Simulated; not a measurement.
The calculation used an electronic-structure code, DFT PBE, scalar-relativistic, plane waves, PAW. Settings: cutoff 420 eV, Γ-centred meshes spaced at most about 0.3 Å⁻¹, and about 0.25 Å⁻¹ or finer for metals (2π included), Gaussian smearing. No spin polarisation.

Each guess is relaxed in cell and atoms at zero pressure, on a coarse mesh first where it starts far from rest and then on a converged one. The steps can't lower the symmetry of the start, but it can rise. Energies are static (0 K, no zero-point motion).

Two unrelaxed guesses for HfWS₄:

A.

```xyz
6
Lattice="3.9473 0.0000 0.0000 -1.9736 3.4185 0.0000 0.0000 0.0000 8.2212" Properties=species:S:1:pos:R:3 pbc="T T T"
Hf    0.0000    0.0000    4.1106
W     0.0000    0.0000    0.0000
S     0.0000    2.2790    6.0350
S     0.0000    2.2790    2.1862
S     1.9737    1.1395    6.0350
S     1.9737    1.1395    2.1862
```

B.

```xyz
6
Lattice="0.0000 3.9691 3.9691 3.9691 0.0000 3.9691 3.9691 3.9691 0.0000" Properties=species:S:1:pos:R:3 pbc="T T T"
Hf    1.9846    1.9846    1.9846
W     0.0000    0.0000    0.0000
S     2.9653    4.9730    2.9653
S     2.9653    2.9653    4.9730
S     4.9730    4.9730    4.9730
S     4.9730    2.9653    2.9653
```

Question: Do they relax into the same structure? If not, which is lower?

Answer: No. A ends lower, by 0.59 eV/atom. A: P6/mmm at 18.5 Å³/atom → P6/mmm at 15.8 Å³/atom; B: F-43m at 20.8 Å³/atom → F-43m at 15.9 Å³/atom. Counting S atoms around Hf and W (those within 1.25 times the shortest such distance or 1.15 times the sum of covalent radii, 1.27 where that leaves under three), the end of A and the end of B both have Hf 12, W 12. End of A. Conventional cell: a = 4.294 Å, c = 5.944 Å. Hf is surrounded by 12 S at 2.93 Å and 2 W at 2.97 Å; W is surrounded by 12 S at 2.86 Å and 2 Hf at 2.97 Å; S has 3 S at 2.48 Å, 1 S at 2.84 Å, 3 W at 2.86 Å, 3 Hf at 2.93 Å and 1 S at 3.11 Å. End of B. Conventional cell: a = 7.255 Å. Hf has 12 S at 3.01 Å and 4 W at 3.14 Å; around W lie 12 S at 3.01 Å and 4 Hf at 3.14 Å; S is surrounded by 6 S at 2.56–2.57 Å, 3 W at 3.01 Å and 3 Hf at 3.01 Å.

Ends held by symmetry can be saddle points. Neither end is the lowest form computed: that has space group P-3m1 (No. 164) and lies 1.43 eV/atom below the better end. Even the lowest of the cells shown lies +0.45 eV/atom against the elements. Spin–orbit coupling, which can matter for Hf and W, is left out. Some types were kept out of the candidates beforehand, so the set may lack a known form.
